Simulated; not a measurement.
Two structures of PbO were relaxed with r2SCAN in a PAW code, without spin polarisation or spin-orbit coupling; one or both may be hypothetical. The NiAs type (P6_3/mmc) cell is metallic, which makes its energy uncertain on these meshes, by up to tens of meV an atom.

- h-MgO type (P6_3/mmc): the symmetry is P6_3/mmc (No. 194, hexagonal); a = 4.260 Å, c = 5.277 Å in the conventional setting, 20.74 Å³ an atom. Pb is surrounded by 5 O at 2.46–2.64 Å; O is surrounded by 5 Pb at 2.46–2.64 Å.
- NiAs type (P6_3/mmc): space group P6_3/mmc (No. 194), hexagonal; a = 3.566 Å, c = 6.470 Å in the conventional setting, 17.82 Å³ an atom. Pb is surrounded by 6 O at 2.62 Å; O is surrounded by 6 Pb at 2.62 Å.

The second lies 71 meV an atom above the first.

Which of the two does pressure favour?
The denser one, NiAs type (P6_3/mmc): its volume is smaller by 20.74 − 17.82 = 2.92 Å³ an atom (14.1 %), so its enthalpy H = E + PV rises more slowly.

Estimate the pressure at which their enthalpies meet, taking both as rigid.
P ≈ ΔE/ΔV = 71 meV/2.92 Å³ = 24.3 meV/Å³, and 1 meV/Å³ is 0.16022 GPa: P ≈ 3.9 GPa. It is an estimate: the open phase usually compresses more, which shrinks ΔV and raises the pressure, and barriers, vibrations and other phases are left out.

What does the energy difference amount to in temperature?
ΔE/k_B = 71/0.08617 = 824 K, or 2.7 times k_B T at 300 K (a scale, not a transition temperature); as a molar quantity, 6.9 kJ per mole of atoms.

Cost: 9 timed runs behind this (inputs of 4 atoms) took 7.9 s to 2.4 min of wall time each (median 30 s), on 2 threads of Arm Neoverse N1 (where recorded). Of these: r2SCAN single point (2 runs), 15 to 28 s each; r2SCAN relaxation (2 runs), 30 to 66 s each. Each time covers all that its run computed. Some hosts were shared, and the program was a development build.
